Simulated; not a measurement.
Theory: DFT PBE, scalar-relativistic, plane waves, PAW. All cells share a 420 eV cutoff and Γ-centred k meshes spaced about 0.3 Å⁻¹ or finer (0.25 for metals, 2π included). No spin polarisation.

All energies are static (0 K, no zero-point motion).

Two forms of InSb₂As₃ were relaxed alike.

A.

```xyz
6
Lattice="-2.0541 2.0541 8.7382 2.0541 -2.0541 8.7382 2.0541 2.0541 -8.7382" Properties=species:S:1:pos:R:3 pbc="T T T"
In    0.0000    0.0000    0.0000
Sb    0.0000    0.0000   11.6550
Sb    0.0000    0.0000    5.8214
As    0.0000    0.0000    2.9314
As    0.0000    0.0000   14.5449
As    0.0000    0.0000    8.7382
```

B.

```xyz
6
Lattice="4.1139 0.0000 0.0000 -2.0570 3.5627 0.0000 0.0000 0.0000 10.1020" Properties=species:S:1:pos:R:3 pbc="T T T"
In    0.0000    0.0000    5.0510
Sb    2.0570    1.1876    8.3987
Sb    0.0000    2.3752    1.7033
As    0.0000    0.0000    0.0000
As    0.0000    2.3752    6.7409
As    2.0570    1.1876    3.3611
```

Problem. Which placement of the atoms is lower in energy, and by how much?

Solution. They are level within the accuracy (6 meV/atom apart, with A the lower in these runs). The two share one framework of sites and differ in which element sits where. A has space group I4/mmm (No. 139), 24.6 Å³/atom and no gap on its mesh; B has space group P-3m1 (No. 164), 24.7 Å³/atom and no gap. Counting As atoms around In and Sb (those within 1.25 times the shortest such distance or 1.15 times the sum of covalent radii), A and B both have In 6, Sb 6. In A, In has 6 As at 2.90–2.93 Å; Sb is surrounded by 6 As at 2.89–2.92 Å; As on a site of symmetry 4mm has 5 Sb at 2.89–2.91 Å and 1 In at 2.93 Å; 1 more site not described. In B, In has 6 As at 2.92 Å; Sb is surrounded by 6 As at 2.90–2.92 Å; around As on a site of symmetry -3m lie 6 Sb at 2.92 Å; 1 more site not described. Both come from trial cells of a structure search, whose lowest cell (Cm, 26.0 Å³/atom) lies 24 meV/atom below the lower of the two.

For metals, differences of a few meV/atom aren't resolved. These runs have no spin–orbit coupling, which can matter for Sb. With atoms moved at random, A (by 24 meV/atom) fell into a lower structure. B had no clear such test and can be a saddle point.

Wall times, where recorded: PBE cell relaxation (3 runs, 6 atoms), 1.9 to 4.2 min each on 1 to 4 threads; PBE phonon run, 8.7 min on 3 threads. They ran on Intel Xeon Platinum 8488C (Sapphire Rapids). Launch command of the longest: `dft run input.yaml --threads 3 --pin off --max-ram 7680MiB --backend cpu --events-out ev --progress --plain --runs-dir out`. The times give a sense of scale, and aren't a controlled comparison. The hosts were shared, and the program was a development build.
